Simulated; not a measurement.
P3Pb: input and output

Input file of the program:

```yaml
crystal:
  lattice:
    - [4.067802, 2.266995, 3.372315]
    - [-3.854416, 2.305712, 3.105847]
    - [0.140224, -4.585279, 3.247285]
  atoms:
    - { symbol: Pb, position: [0.276441, 0.278029, 0.273547] }
    - { symbol: Pb, position: [0.720343, 0.72453, 0.723626] }
    - { symbol: P, position: [0.783307, 0.238728, 0.789945] }
    - { symbol: P, position: [0.795789, 0.802766, 0.235337] }
    - { symbol: P, position: [0.252882, 0.798252, 0.797737] }
    - { symbol: P, position: [0.209103, 0.757699, 0.205019] }
    - { symbol: P, position: [0.75044, 0.204138, 0.206214] }
    - { symbol: P, position: [0.213066, 0.195757, 0.757132] }
kpoints:
  mp_grid: { grid: [3, 4, 3], shift: [0.0, 0.0, 0.0] }
magnetization:
  spin_polarized: false
scf:
  occupations: { method: fermi_dirac, width: 0.0716 }
  lower_state_search: "off"
  max_iter: 200
hamiltonian:
  pseudopotentials: { kind: paw }
  xc: pbe
basis:
  ecutwfc: 420
  fft_grid_basis: typed
output:
  forces: true
  stress: true
  eigenvalues: true
  bader: true
  populations: true
  elf: true
  write_potential: true
  volumetric_format: npy
  dos:
    e_range: [-12, 8]
    de: 0.05
    projected: { site_lists: { P: [P], Pb: [Pb] } }
checkpoint:
  read: saved_state
```

The saved state is an earlier solution for the same cell, perhaps on another mesh. 

Parts of the output:

```
SCF iter   1: F=—  Δρ=2.48e-4  dr2=9.14e-5
SCF iter   2: F=—  Δρ=1.40e-4  dr2=3.62e-5
SCF iter   3: F=—  Δρ=2.76e-5  dr2=2.44e-6
SCF iter   4: F=—  Δρ=9.80e-6  dr2=2.73e-7
SCF iter   5: F=-28345.7474 eV  Δρ=2.55e-6  dr2=1.91e-8
Free energy (F): -28345.7474 eV
Harris-Foulkes:  -28345.7474 eV  (|F-HF|=3.93e-9)
Internal energy: -28345.6991 eV  (E = F + TS)
E sigma→0 (E₀):  -28345.7232 eV
Entropy (-TS):   -0.0483 eV (-6.038 meV/atom)
Fermi energy:    8.4446 eV
--- Per-component energies (eV) ---
  E_band       = -72.5858
  E_kinetic    = 992.9030
  E_local      = -2783.3741  (includes V_loc(G=0)·N_el)
  E_nonlocal   = 903.5354
  E_hartree    = 1078.7139
  E_xc         = -806.2643
  E_vxc        = -624.3366  (∫ρ·V_xc dr)
  E_paw        = -24229.6606  (= ΣΔE_a)
  E_vpaw       = -718.7420  (= ΣTr[D̂ρ^β])
  E_aug_tail   = 0.0001  (compensation charges beyond the density's cutoff)
  E_ewald      = -3501.5524
  E_smearing   = -0.0483  (= −TS)
--- Forces (eV/Å), atoms counted from 1 ---
  atom   1  Pb     0.1496    -0.1826    -0.4720
  atom   2  Pb     0.1331     0.2145     0.3354
  atom   3  P      1.2078    -0.5094     0.9050
  atom   4  P      0.4757     0.5993     0.2321
  atom   5  P     -0.4606    -0.5765    -0.3250
  atom   6  P     -1.3237     0.5378    -0.4544
  atom   7  P      0.4567     0.7331    -0.0289
  atom   8  P     -0.6385    -0.8161    -0.1922
--- Stress (GPa, compression-positive) ---
       -1.0661      -1.4909      -4.5775
       -1.4909      -0.9546       1.0958
       -4.5775       1.0958       3.5561
  P = ⅓ Tr σ = 0.5118 GPa (5.118 kbar)
--- Löwdin populations: 8 sites ---
  site symbol       q [e]
     0     Pb     13.6826
     1     Pb     13.6791
     2      P      5.0242
     3      P      5.0372
     4      P      5.0380
     5      P      5.0177
     6      P      5.0434
     7      P      5.0448
  spilling = 0.0075 (of n_electrons = 58.0000)
--- Bader charges: 8 sites ---
  site symbol  charge [e]  shift [e]
     0     Pb      0.7404     0.0000
     1     Pb      0.7413     0.0000
     2      P     -0.2360     0.0001
     3      P     -0.2493     0.0000
     4      P     -0.2576     0.0000
     5      P     -0.2348     0.0001
     6      P     -0.2538     0.0001
     7      P     -0.2502     0.0000
```

Origin: a cell with some sites substituted, so it need not be a known compound. Caveats: the k mesh is coarse if the cell is a metal; atoms or cell far from equilibrium.

Cost: the run behind this (8 atoms in its input) needed 72 s on 2 threads (processor not recorded). The program was a development build.
